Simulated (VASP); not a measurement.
A run of VASP 6.6.1 is set up as follows.

File INCAR:

```
SYSTEM = PbF2
ALGO = Fast
EDIFF = 1E-6
ENCUT = 520
GGA = PE
ISIF = 2
ISMEAR = 1
LASPH = .True.
LCHARG = .False.
LREAL = .False.
LWAVE = .False.
NBANDS = 68
NELM = 100
PREC = Accurate
SIGMA = 0.15
```

The input KPOINTS:

```
k-points
0
Gamma
  2 4 1
  0 0 0
```

Contents of POSCAR:

```
PbF2
1.0
   -7.8302680000      0.0000000000      0.0000000000
    0.1054260000      4.0510550000      0.0000000000
    0.0000000000      0.0000000000    -16.7134040000
Pb F
4 8
Direct
    0.9312118144      0.8235736123      0.7497829287
    0.0973938871      0.3173148723      0.9543965430
    0.4184227990      0.2764655133      0.7437968950
    0.6063646290      0.7932346019      0.9415587034
    0.9160927849      0.7537231659      0.9002937403
    0.1054051478      0.2654710933      0.7978278393
    0.3990979827      0.2760340208      0.9772386882
    0.5967700190      0.8552841173      0.7095393613
    0.1937872881      0.8464079110      0.6636377604
    0.8741739177      0.3696247027      0.6529536413
    0.6735538978      0.2861963118      0.8470856685
    0.3193648953      0.7359448341      0.8732381506
```

Potentials or basis: VASP PAW PBE potentials, release 64 (Pb_d, F).

The run is started by

```console
$ cat potpaw_PBE.64/Pb_d/POTCAR potpaw_PBE.64/F/POTCAR > POTCAR
$ mpirun -np 1 vasp_std > vasp.out
```

Q: Estimate the band gap on the k mesh.

A: 0.22 eV, direct.

Q: Predict the largest force.

A: 3.855 eV/Å.

Forces on the atoms (eV/Å):
```
Pb   0.078 -0.517  3.820
Pb  -1.080  0.118  2.434
Pb   0.408 -0.118  1.563
Pb   1.311 -0.098  1.601
F   -0.375  0.134 -1.499
F   -0.269  0.577 -1.803
F   -0.187 -0.107 -0.497
F    0.476 -0.268 -0.656
F   -0.271  0.242 -1.460
F   -0.138  0.012 -1.462
F    0.533 -0.116 -1.333
F   -0.485  0.139 -0.709
```

Caveat: spin-orbit coupling is left out, which as a rule narrows the gap of such compounds by several tenths of an eV. As with any semilocal functional, this PBE gap is likely too small.

The PBE single point behind this (12 atoms in its input) took 4.7 min (wall time) on one MPI rank of Intel Xeon Platinum 8559C (Emerald Rapids). The host was shared with other jobs, which can slow a run.
